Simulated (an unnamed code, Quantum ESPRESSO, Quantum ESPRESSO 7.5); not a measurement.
# 1T-MgI2, 1 layer: response to a perpendicular field

How does 1T-MgI2, 1 layer respond to a gate-like field without added charge?

Program: Quantum ESPRESSO 7.5. Level of theory: plane-wave DFT, LDA, GBRV ultrasoft pseudopotentials (geometry and cross-check by the unnamed code with PAW datasets; geometry under PBE). Results are calculated unless marked as measured.

### 1. The structure

The cell holds 3 atoms: 2 I and 1 Mg. Cell: a = 4.200 Å, b = 4.200 Å, c = 19.592 Å, α = 90.0°, β = 90.0°, γ = 120.0°. It derives from MgI2. Vacuum lies along c.

As a file:

```cif
data_structure
_symmetry_space_group_name_H-M 'P 1'
_symmetry_Int_Tables_number 1
_cell_length_a 4.2000
_cell_length_b 4.2000
_cell_length_c 19.5921
_cell_angle_alpha 90.000
_cell_angle_beta 90.000
_cell_angle_gamma 120.000
_cell_volume 299.30
loop_
_atom_site_label
_atom_site_type_symbol
_atom_site_fract_x
_atom_site_fract_y
_atom_site_fract_z
_atom_site_occupancy
I1 I 0.66667 0.33333 0.43385 1
Mg2 Mg 0.00000 0.00000 0.50000 1
I3 I 0.33333 0.66667 0.56615 1
```

### 2. Geometry from the unnamed code

The geometry comes first, from a plane-wave PAW code, so that the later runs on this slab share one structure.

input.yaml reads:

```yaml
crystal:
  lattice:
    - [4.2, 0.0, 0.0]
    - [-2.1, 3.6373066959, 0.0]
    - [0.0, 0.0, 19.5921035859]
  atoms:
    - { symbol: I, position: [0.6666666667, 0.3333333333, 0.4338482574] }
    - { symbol: Mg, position: [0.0, 0.0, 0.5] }
    - { symbol: I, position: [0.3333333333, 0.6666666667, 0.5661517426] }
kpoints:
  mp_grid: { grid: [6, 6, 1] }
hamiltonian:
  xc: pbe
scf:
  occupations: { method: fermi_dirac, width: 0.05 }
  convergence: { dr2_threshold: 1.0e-08 }
efield:
  axis: 3
  dipole_correction: true
  ramp_position: 0.97
  ramp_width: 0.04
relax:
  f_tol: 0.01
  cell: { fix: [c, alpha, beta] }
output:
  write_potential: true
  write_density: true
  volumetric_format: npy
```

Command:

```sh
$ dft run input.yaml --threads 4 --pin off --max-ram 8192MiB --backend cpu --events-out ev --progress --plain --runs-dir out
```

Numbers of over 12 decimals in the logs are rounded to 6 here.

The program printed:

```text
Warning: relax.cell: scf.convergence.dr2_threshold = 1e-8 eV is looser than the 3e-10 eV advised for a relaxation that steers and ends on the stress (1e-10 eV for each atom of the cell: 3). What an SCF threshold leaves in a stress goes as its square root, and in the free energy as the threshold itself, and one threshold admits the most on a small cell: [figures from the program's tests cut] Set scf.convergence.dr2_threshold to 3e-10 eV or tighter. The threshold is an SCF's pass mark: one that does not reach it within its budget of iterations ends unconverged, or closes short of it on a stop that the run arms, and scf.convergence.dr2_threshold's page says what that costs each kind of run
Engine: dft, aarch64-unknown-linux-gnu
Pseudopotentials: kind: paw
Pseudopotential: I, paw, valence charge 17, recommended cutoff 420 eV (normal), I.paw
Pseudopotential: Mg, paw, valence charge 10, recommended cutoff 420 eV (normal), Mg.paw
Functional definition: PBE
  parameter kappa = 0.804
  parameter beta = 0.066725
  exchange = pbe_x(kappa = kappa, mu = beta*pi^2/3)
  correlation = pbe_c(beta = beta)
Crystal: 3 atoms, lattice volume = 299.302 Å³
Basis set: ecut = 420 eV, 5759 PW (Γ), exchange–correlation on 60×60×270 points (8 copies of the dense FFT grid, shifted against one another)
Bands: 27, of which v1, the nominal top of the filled ones, is band 22 counted from 1 (21 counted from 0)
Symmetry: 6 space group operations
k-points: 7 of 36 (time reversal used)
Non-local potential: I, projectors of the file, l = 0: 2, l = 1: 2, l = 2: 2, l = 3: 2
Non-local potential: Mg, projectors of the file, l = 0: 3, l = 1: 2, l = 2: 1
PAW form: soft (Blöchl's): semilocal exchange-correlation on the pseudo side does not see the compensation charge
PAW one-centre angular grid: I, 590 points (default); XC on 64 Gauss nodes
PAW one-centre angular grid: Mg, 110 points (default); XC on 64 Gauss nodes
Initial density: superposition of atomic densities (neutral atoms: chi_scale 0, normalization atom), corrected by the library's trained network
Initial wavefunctions: pseudopotential atomic-orbital guess
Functional: x = pbe(κ = 0.804, μ = 0.219515), c = pbe(β = 0.066725)
SCF iter   1: F=—  HF=-16951.976296 eV  |F-HF|=—  |Δ(HF+E_count)|=         —  Δρ=4.43e-4  dr2=7.32e-4  ethr=1.77e-3  p=0.000 e·Å  D=7.71e-5 V/Å  ΔV_dip=-0.00 eV  dr2_dipole=8.98e-8  V_vac-E_F(+/−)=4.63/4.63 eV  ⟨swp⟩=14.1  Hψ=1218  notcnv=0
efield: sawtooth ramp at fractional position 0.9700 (set: `efield.ramp_position`, or a place that a band, a saddle search or an elastic batch's reference lends), width 0.0400; the density the first Hamiltonian is built on has a dipole p = 0.000 e·Å; the dipole correction subtracts the counter field D = 7.71e-5 V/Å, which shifts the + side's vacuum level by -0.00 eV against the − side's; the planar-averaged density in the ramp window peaks in size at 1.4e-5 e/Å³
preconditioner: auto → Resta (q_TF=auto, 1.982 Å⁻¹)  ε∞=1.7  [insulator: Δε(μ)=3.535 eV  Ē_g=10.474 eV  σ=0.050 eV  W_gap=1.00  n_scr=54 (ndim 8)  ℏωp=8.6 eV  f_vac=0.681  D(μ)=0.00/eV (n_scr^D=0)  ε∞_Penn≈1.7  vacuum switching on, ρ_ref=8.0e-3 e/Å³]
SCF iter   2: F=—  HF=-16951.977606 eV  |F-HF|=—  |Δ(HF+E_count)|=   1.31e-3  Δρ=3.61e-4  dr2=1.61e-3  ethr=1.66e-6  p=-0.000 e·Å  D=-3.75e-5 V/Å  ΔV_dip=0.00 eV  dr2_dipole=8.72e-8  V_vac-E_F(+/−)=4.57/4.57 eV  ⟨swp⟩=3.6  Hψ=487  notcnv=0  defer=7
SCF iter   3: F=—  HF=-16951.977556 eV  |F-HF|=—  |Δ(HF+E_count)|=   4.90e-5  Δρ=1.85e-4  dr2=1.14e-4  ethr=1.66e-6  p=0.000 e·Å  D=4.41e-5 V/Å  ΔV_dip=-0.00 eV  dr2_dipole=1.35e-8  V_vac-E_F(+/−)=4.51/4.51 eV  ⟨swp⟩=3.3  Hψ=387  notcnv=0  defer=7
SCF iter   4: F=—  HF=-16951.977806 eV  |F-HF|=—  |Δ(HF+E_count)|=   2.49e-4  Δρ=6.58e-5  dr2=3.84e-5  ethr=2.58e-7  p=-0.000 e·Å  D=-1.70e-6 V/Å  ΔV_dip=0.00 eV  dr2_dipole=2.17e-9  V_vac-E_F(+/−)=4.48/4.48 eV  ⟨swp⟩=2.4  Hψ=255  notcnv=0  defer=7
SCF iter   5: F=—  HF=-16951.977831 eV  |F-HF|=—  |Δ(HF+E_count)|=   2.58e-5  Δρ=3.65e-5  dr2=1.98e-5  ethr=8.72e-8  p=0.000 e·Å  D=5.62e-5 V/Å  ΔV_dip=-0.00 eV  dr2_dipole=5.08e-8  V_vac-E_F(+/−)=4.47/4.47 eV  ⟨swp⟩=1.9  Hψ=218  notcnv=0  defer=7
SCF iter   6: F=—  HF=-16951.977830 eV  |F-HF|=—  |Δ(HF+E_count)|=   1.06e-6  Δρ=1.50e-5  dr2=3.52e-6  ethr=4.50e-8  p=-0.000 e·Å  D=-5.03e-5 V/Å  ΔV_dip=0.00 eV  dr2_dipole=6.56e-8  V_vac-E_F(+/−)=4.47/4.47 eV  ⟨swp⟩=2.0  Hψ=224  notcnv=0  defer=7
SCF iter   7: F=—  HF=-16951.977753 eV  |F-HF|=—  |Δ(HF+E_count)|=   7.73e-5  Δρ=6.90e-6  dr2=7.12e-7  ethr=8.01e-9  p=0.000 e·Å  D=1.15e-5 V/Å  ΔV_dip=-0.00 eV  dr2_dipole=9.37e-10  V_vac-E_F(+/−)=4.47/4.47 eV  ⟨swp⟩=2.0  Hψ=231  notcnv=0  defer=7
SCF iter   8: F=—  HF=-16951.977753 eV  |F-HF|=—  |Δ(HF+E_count)|=   1.32e-8  Δρ=1.12e-6  dr2=1.85e-8  ethr=1.62e-9  p=0.000 e·Å  D=3.54e-6 V/Å  ΔV_dip=-0.00 eV  dr2_dipole=1.41e-10  V_vac-E_F(+/−)=4.47/4.47 eV  ⟨swp⟩=2.0  Hψ=237  notcnv=0  defer=7
SCF iter   9: F=-16951.977753 eV  HF=-16951.977753 eV  |F-HF|=9.90e-10  |Δ(HF+E_count)|=   2.80e-9  Δρ=3.63e-7  dr2=2.16e-9  ethr=2.27e-11  p=0.000 e·Å  D=6.12e-6 V/Å  ΔV_dip=-0.00 eV  dr2_dipole=7.44e-13  V_vac-E_F(+/−)=4.47/4.47 eV  ⟨swp⟩=9.6  Hψ=1094  notcnv=0
SCF 1 converged in 9 iterations: F = -16951.977753 eV  dr2 = 2.16e-9
  greatest PAW one-centre occupation: 1.000 electrons in one spin orbital (limit 2), on the Mg atom at site 1 (counted from 0), in its partial waves of l = 0
relax step   1: F+E_penalty+E_count = -16951.97775299 eV  Δ(F+E_penalty+E_count) = +0.000e0 eV  max|allowed force component| = 2.409e0 eV/Å  Δτ_max = 0.0000 Å  P = +2.828 GPa  Ω = 299.302 Å³  fix = [c, alpha, beta]  reactions: c +3.342 GPa  (9 SCF iters, accepted)
Crystal: 3 atoms, lattice volume = 303.455 Å³
Basis set: ecut = 420 eV, 5867 PW (Γ), exchange–correlation on 60×60×270 points (8 copies of the dense FFT grid, shifted against one another)
Initial density: handed on by an earlier stage of this run
Initial wavefunctions: those handed on with the density
iter 1 solved again at ethr=9.93e-5 eV; its pass at ethr=3.10e-3 eV (dr2=4.37e-2 eV) is discarded
SCF iter   1: F=—  HF=-16952.673987 eV  |F-HF|=—  |Δ(HF+E_count)|=         —  Δρ=3.19e-3  dr2=3.87e-2  ethr=9.93e-5  p=-0.000 e·Å  D=-1.79e-5 V/Å  ΔV_dip=0.00 eV  dr2_dipole=4.33e-10  V_vac-E_F(+/−)=4.60/4.60 eV  ⟨swp⟩=2.0  Hψ=1292  notcnv=0
[...]
relax step   4: F+E_penalty+E_count = -16952.81459246 eV  Δ(F+E_penalty+E_count) = -6.885e-3 eV  max|allowed force component| = 1.993e-2 eV/Å  Δτ_max = 0.0358 Å  P = +0.037 GPa  Ω = 299.504 Å³  energy of the carried Pulay correction = -5.960e-6 eV  fix = [c, alpha, beta]  reactions: c +0.036 GPa  (7 SCF iters, accepted)
[...]
relax step   5: F+E_penalty+E_count = -16952.81469634 eV  Δ(F+E_penalty+E_count) = -1.039e-4 eV  max|allowed force component| = 1.622e-3 eV/Å  Δτ_max = 0.0032 Å  P = +0.011 GPa  Ω = 299.770 Å³  energy of the carried Pulay correction = -1.382e-5 eV  fix = [c, alpha, beta]  reactions: c +0.003 GPa  (5 SCF iters, accepted)
Initial wavefunctions: pseudopotential atomic-orbital guess (no wavefunctions were taken with the density)
iter 1 solved again at ethr=6.22e-6 eV; its pass at ethr=3.10e-3 eV (dr2=2.74e-3 eV) is discarded
SCF iter   1: F=—  HF=-16952.812667 eV  |F-HF|=—  |Δ(HF+E_count)|=         —  Δρ=8.05e-5  dr2=4.52e-7  ethr=6.22e-6  p=0.000 e·Å  D=5.31e-6 V/Å  ΔV_dip=-0.00 eV  dr2_dipole=7.56e-10  V_vac-E_F(+/−)=4.63/4.63 eV  ⟨swp⟩=3.0  Hψ=1536  notcnv=0
efield: sawtooth ramp at fractional position 0.9700 (set: `efield.ramp_position`, or a place that a band, a saddle search or an elastic batch's reference lends), width 0.0400; the density the first Hamiltonian is built on has a dipole p = 0.000 e·Å; the dipole correction subtracts the counter field D = 5.31e-6 V/Å, which shifts the + side's vacuum level by -0.00 eV against the − side's; the planar-averaged density in the ramp window peaks in size at 8.8e-6 e/Å³
eigensolver tolerance schedule: the retry pair's looser diagonalisation over-reported the residual by 6050.42 of it (diagonalisation noise at an unbounded share of the residual, at the tolerance the schedule requests for it); recorded, not acted on — ethr = c·dr2/N_el stays at c = 1.0e-1
preconditioner: auto → Resta (q_TF=auto, 1.982 Å⁻¹)  ε∞=1.7  [insulator: Δε(μ)=3.657 eV  Ē_g=9.908 eV  σ=0.050 eV  W_gap=1.00  n_scr=54 (ndim 8)  ℏωp=8.6 eV  f_vac=0.646  D(μ)=0.00/eV (n_scr^D=0)  ε∞_Penn≈1.7  vacuum switching on, ρ_ref=7.1e-3 e/Å³]
SCF iter   2: F=—  HF=-16952.813909 eV  |F-HF|=—  |Δ(HF+E_count)|=   1.24e-3  Δρ=4.03e-5  dr2=1.27e-7  ethr=1.03e-9  p=0.000 e·Å  D=1.42e-5 V/Å  ΔV_dip=-0.00 eV  dr2_dipole=2.58e-10  V_vac-E_F(+/−)=4.63/4.63 eV  ⟨swp⟩=3.7  Hψ=432  notcnv=0
SCF iter   3: F=—  HF=-16952.814597 eV  |F-HF|=—  |Δ(HF+E_count)|=   6.89e-4  Δρ=1.01e-5  dr2=2.74e-8  ethr=2.89e-10  p=0.000 e·Å  D=4.77e-6 V/Å  ΔV_dip=-0.00 eV  dr2_dipole=8.62e-10  V_vac-E_F(+/−)=4.63/4.63 eV  ⟨swp⟩=3.1  Hψ=295  notcnv=0
SCF iter   4: F=—  HF=-16952.814703 eV  |F-HF|=—  |Δ(HF+E_count)|=   1.06e-4  Δρ=1.24e-6  dr2=2.01e-9  ethr=2.27e-11  p=0.000 e·Å  D=1.47e-5 V/Å  ΔV_dip=-0.00 eV  dr2_dipole=3.24e-10  V_vac-E_F(+/−)=4.63/4.63 eV  ⟨swp⟩=15.6  Hψ=1402  notcnv=0
iter 5 met the thresholds in force, and the SCF goes on: an eigenvalue changes by 3.64 meV, over its tolerance of 3.16 meV (output.eigenvalues, Limitations)
SCF iter   5: F=-16952.814707 eV  HF=-16952.814707 eV  |F-HF|=2.38e-7  |Δ(HF+E_count)|=   3.68e-6  Δρ=3.06e-7  dr2=6.86e-10  ethr=4.57e-12  p=0.000 e·Å  D=8.31e-6 V/Å  ΔV_dip=-0.00 eV  dr2_dipole=1.59e-10  V_vac-E_F(+/−)=4.63/4.63 eV  ⟨swp⟩=9.1  Hψ=1137  notcnv=0
SCF iter   6: F=-16952.814707 eV  HF=-16952.814707 eV  |F-HF|=2.09e-8  |Δ(HF+E_count)|=   2.17e-7  Δρ=1.37e-7  dr2=1.14e-10  ethr=1.56e-12  p=0.000 e·Å  D=1.13e-5 V/Å  ΔV_dip=-0.00 eV  dr2_dipole=3.07e-12  V_vac-E_F(+/−)=4.63/4.63 eV  ⟨swp⟩=7.1  Hψ=959  notcnv=0
SCF 6 converged in 6 iterations: F = -16952.814707 eV  dr2 = 1.14e-10
relax step   6: F+E_penalty+E_count = -16952.81470698 eV  Δ(F+E_penalty+E_count) = -1.063e-5 eV  max|allowed force component| = 1.654e-3 eV/Å  Δτ_max = 0.0000 Å  P = +0.011 GPa  Ω = 299.770 Å³  fix = [c, alpha, beta]  reactions: c +0.003 GPa  stress off target by 1.45e-2 GPa on what of the cell is left free  SCF on the basis re-selected at this cell (its energy is not comparable with the rows above)  (6 SCF iters)
basis re-selected at this cell: Δ(F+E_penalty+E_count) = -1.063e-5 eV, ΔP = -0.000 GPa vs the last step (what re-selecting the basis moved, of the pressure what is left beyond the Pulay correction that the steps carried, after the strain that the cell walked since its last selection, with what the two solves' SCF thresholds leave and, on support functions, any second-order correction that the steps lacked; it is no m [...]
WARN: The input density's exchange-correlation potential varies sharply where the density is thin. Do not read a vacuum level from v_tot or v_xc, or from such a field of the output density. On a cell that repeats whose density bears no net charge and no dipole along the vacuum's axis use v_es (v_loc + v_h of the components); under efield.dipole_correction with no amplitude use v_es + v_field, which holds any external [...]
SCF converged after 6 iterations
an eigenvalue changed by more than its tolerance at an iteration that met the thresholds in force, so the SCF went on 1 time: the last check found none over its tolerance
Free energy (F): -16952.814707 eV
Harris-Foulkes:  -16952.814707 eV  (|F-HF|=2.09e-8)
Internal energy: -16952.814707 eV  (E = F + TS)
E sigma→0 (E₀):  -16952.814707 eV
Fermi energy:    -0.791590 eV
Dipole field:    D = 0.000009 V/Å  (p = 0.000016 e·Å, saw-weighted, corrected)
Work function:   Φ+ = 4.6333 eV   Φ− = 4.6334 eV
Levels:          The Fermi level and band energies are counted from a zero that moves with the ramp; work functions are not
--- Per-component energies (eV) ---
  E_band       = -1448.195141
  E_kinetic    = 453.052908
  E_local      = -25148.327360  (includes V_loc(G=0)·N_el)
  E_nonlocal   = -85.660436
  E_hartree    = 12245.418676
  E_xc         = -284.729690
  E_vxc        = -294.079604  (∫ρ·V_xc dr)
  E_paw        = -9926.410330  (= ΣΔE_a)
  E_vpaw       = -864.019037  (= ΣTr[D̂ρ^β])
  E_aug_tail   = -0.000015  (compensation charges beyond the density's cutoff)
  E_efield     = 0.000000  (sawtooth field / dipole correction)
  E_vefield    = -0.000081  (∫n·V_field dr)
  E_ewald      = 5793.841539
  E_smearing   = -0.000000  (= −TS)
  E_closure    = 0.000000  (closes the sum)
  Σ components = -16952.814707   (vs F -16952.814707, Δ=0.00e0)
--- Forces (eV/Å), atoms counted from 1 ---
  atom   1  I     -0.00000000    -0.00000000    -0.00159996
  atom   2  Mg    -0.00000000     0.00000000    -0.00005367
  atom   3  I      0.00000000     0.00000000     0.00165392
  max |Σ_I F_I| component: 2.92e-7 eV/Å
--- Stress (GPa, compression-positive) ---
        0.014487       0.000000       0.000000
        0.000000       0.014487      -0.000000
        0.000000      -0.000000       0.002895
  P = ⅓ Tr σ = 0.0106 GPa (0.106 kbar)
--- Band table (eV; the first three rows and the last of 7) ---
  k-point 0: bands = [... 18 lower, -2.8924, -2.8924, -2.6234, -2.6234, 1.3710, 2.2855, 3.4614, 3.4919, ... 1 higher]
  k-point 1: bands = [... 18 lower, -3.3485, -3.1708, -3.0713, -2.6969, 2.0042, 2.8644, 3.5261, 3.5747, ... 1 higher]
  k-point 2: bands = [... 18 lower, -4.0108, -3.5740, -3.1188, -2.9189, 1.4543, 2.9069, 3.4647, 4.3564, ... 1 higher]
  k-point 6: bands = [... 18 lower, -4.9285, -4.4252, -3.3046, -3.3045, 1.8258, 3.9001, 3.9001, 5.3235, ... 1 higher]
--- Relaxed structure (5 steps of the walk, 5 accepted, 1 SCFs on fresh bases) ---
  F+E_penalty+E_count = -16952.81470698 eV   max|allowed force component| = 1.654e-3 eV/Å   (the final SCF, on the basis selected at the relaxed cell)
  cell:  # Å, volume = 299.7702 Å³
    - [4.203280, 0.0, 0]
    - [-2.101640, 3.640148, 0]
    - [0, 0, 19.5921035859]
  atoms:
    - { symbol: I, position: [0.666667, 0.333333, 0.414565] }
    - { symbol: Mg, position: [0, 0, 0.500000] }
    - { symbol: I, position: [0.333333, 0.666667, 0.585435] }
```

Run time: 9.4 s. Hardware: 4 threads of Arm Neoverse V1, shared host; peak memory 0.56 GiB; 34 s of CPU time.

Step by step:

```csv
step,energy less that of the first step (eV),largest force component (eV/Å),pressure (GPa),volume (Å³)
1,0.0000,2.4088,2.83,299.30
2,-0.6889,0.9068,0.95,303.46
3,-0.8300,0.1858,0.20,300.32
4,-0.8368,0.0199,0.04,299.50
5,-0.8369,0.0016,0.01,299.77
6*,-0.8370,0.0017,0.01,299.77
```

Relaxation steps marked * repeat the geometry before them on a plane-wave basis chosen anew for their cell, so energy and pressure can jump there.

```csv
cell as run,before,after,change
a (Å),4.200,4.203,+0.1 %
b (Å),4.200,4.203,+0.1 %
```

The atoms that moved most (Å, along periodic axes as changes of fractional coordinates times the final cell, across vacuum about the mean position):

```csv
atom,dx,dy,dz,length
I1,0.000,0.000,-0.378,0.378
I3,0.000,0.000,0.378,0.378
```

Final coordinates:

```xyz
3
Lattice="4.2033 0.0000 0.0000 -2.1016 3.6401 0.0000 0.0000 0.0000 19.5921" Properties=species:S:1:pos:R:3
I     2.1016    1.2134    8.1222
Mg    0.0000    0.0000    9.7961
I     0.0000    2.4268   11.4699
```

Numbers from this step:

```
free energy                                                      : -16952.8147 eV
Fermi energy                                                     : -0.7916 eV
gap by band count                                                : 3.657 eV
symmetry operations                                              : 6
dipole along the normal                                          : 1.56e-5 e·Å
vacuum level at the upper face over a Fermi level inside the gap : 4.633 eV
vacuum level at the lower face over a Fermi level inside the gap : 4.633 eV
```

[end of part 1 of 5]

[Logs are printed without paths, hosts, clocks, repeated set-up lines and the standing remarks that a program may print on its own settings, such as how far it seeks lower states.]

[Hosts, paths, dates, database ids (printed as entryN), source tags and the programs' standing remarks are cut or masked in the printed files.]

[Maps of the electrostatic potential energy from the unnamed code leave out the sawtooth potential of an applied field or a dipole correction, so their vacuum need not be flat; planar profiles and work functions include it.]
